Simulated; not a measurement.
Run, GaHI

input.yaml

```yaml
crystal:
  lattice:
    - [4.30530682, 0.00098277, -0.00225002]
    - [0.00098277, 4.30747428, 0.02517299]
    - [-0.00366549, 0.04101764, 6.98494783]
  atoms:
    - { symbol: Ga, position: [0.027511, 0.494001, 0.183398] }
    - { symbol: Ga, position: [0.466414, 0.996532, 0.817292] }
    - { symbol: H, position: [0.030529, 0.984523, 0.964937] }
    - { symbol: H, position: [0.507593, 0.467308, 0.018526] }
    - { symbol: I, position: [0.941027, 0.554343, 0.67694] }
    - { symbol: I, position: [0.449636, 0.054428, 0.3394] }
kpoints:
  mp_grid: { grid: [4, 4, 3], shift: [0.0, 0.5, 0.5] }
magnetization:
  spin_polarized: false
scf:
  occupations: { method: fermi_dirac, width: 0.1034 }
  lower_state_search: "off"
  max_iter: 200
hamiltonian:
  pseudopotentials: { kind: paw }
  xc: r2scan
basis:
  ecutwfc: 500
  fft_grid_basis: typed
output:
  forces: true
  stress: true
  eigenvalues: true
  bader: true
  populations: true
  elf: true
  write_potential: true
  volumetric_format: npy
  dos:
    e_range: [-12, 8]
    de: 0.05
    projected: { site_lists: { Ga: [Ga], H: [H], I: [I] } }
checkpoint:
  read: saved_state
```

The saved state is an earlier solution for the same cell, perhaps on another mesh. 

Excerpt of what it printed:

```
Pseudopotentials: kind: paw
Pseudopotential: Ga, paw, valence charge 13, recommended cutoff 500 eV (meta_gga), Ga.paw
Pseudopotential: H, paw, valence charge 1, recommended cutoff 500 eV (meta_gga), H.paw
Pseudopotential: I, paw, valence charge 17, recommended cutoff 500 eV (meta_gga), I.paw
Functional definition: r2SCAN
  exchange = r2scan_x(k0 = k0, k1 = k1, a1 = a1)
  correlation = r2scan_c
Crystal: 6 atoms, lattice volume = 129.531 Å³
Basis set: ecut = 500 eV, 3267 PW (Γ), exchange–correlation on 128×128×216 points (64 copies of the dense FFT grid, shifted against one another)
Bands: 38, of which v1, the nominal top of the filled ones, is band 31 counted from 1 (30 counted from 0)
Symmetry: 1 space group operations
Space group: P1 (ITA 1), of the structure as read, at distance tolerance 5.1e-5 Å
k-points: 24 of 48 (time reversal used)
Initial density: read from a saved state, or passed on in memory by an earlier SCF of this step, an earlier step, the calling program or the single point that the run made first
Functional: x = r2scan, c = r2scan; τ floored in thin density (d = 2e-4 eV/Å³)
SCF iter   1: F=-22665.7119 eV  Δρ=7.95e-4  dr2=3.19e-4  dr2_τ=3.29e-5
SCF iter   2: F=-22665.7120 eV  Δρ=4.29e-4  dr2=1.12e-4  dr2_τ=1.03e-5
SCF iter   3: F=-22665.7120 eV  Δρ=6.86e-5  dr2=8.92e-6  dr2_τ=1.13e-7
SCF iter   4: F=-22665.7120 eV  Δρ=4.56e-5  dr2=2.33e-6  dr2_τ=4.83e-8
SCF iter   5: F=-22665.7120 eV  Δρ=1.36e-5  dr2=3.70e-7  dr2_τ=7.65e-9
SCF iter   6: F=-22665.7120 eV  Δρ=5.45e-6  dr2=6.53e-8  dr2_τ=6.05e-10
Free energy (F): -22665.7120 eV
Harris-Foulkes:  -22665.7120 eV  (|F-HF|=1.04e-8)
Internal energy: -22665.5770 eV  (E = F + TS)
E sigma→0 (E₀):  -22665.6445 eV
Entropy (-TS):   -0.1350 eV (-22.501 meV/atom)
Fermi energy:    6.0101 eV
--- Forces (eV/Å), atoms counted from 1 ---
  atom   1  Ga     0.1588     0.2252    -0.9105
  atom   2  Ga    -0.5799     0.1522     0.9016
  atom   3  H      0.6894     0.0953     0.0297
  atom   4  H     -0.2333     0.0841    -0.0330
  atom   5  I     -0.1259    -0.2081    -0.5545
  atom   6  I      0.0909    -0.3486     0.5665
--- Stress (GPa, compression-positive) ---
       -4.6852       0.4676       2.0124
        0.4676      -0.8801      -0.6285
        2.0124      -0.6285       0.3421
  P = ⅓ Tr σ = -1.7411 GPa (-17.411 kbar)
--- Löwdin populations: 6 sites ---
  site symbol       q [e]
     0     Ga     12.9766
     1     Ga     12.9496
     2      H      1.0912
     3      H      1.1131
     4      I     16.8715
     5      I     16.8615
  spilling = 0.0022 (of n_electrons = 62.0000)
--- Bader charges: 6 sites ---
  site symbol  charge [e]  shift [e]
     0     Ga      0.6796     0.0000
     1     Ga      0.7385     0.0002
     2      H     -0.2997     0.0001
     3      H     -0.3274     0.0000
     4      I     -0.3902     0.0001
     5      I     -0.4008     0.0000
```

Total energies depend on the potentials used, so only differences within one code and one set of settings carry meaning.

Origin: a known structure type with other elements, at an estimated volume, so it need not be a known compound. Caveats: the k mesh is coarse if the cell is a metal.

Timing: the run behind this (6 atoms in its input) needed 49 s of wall time on one thread (processor not recorded). The program was a development build.
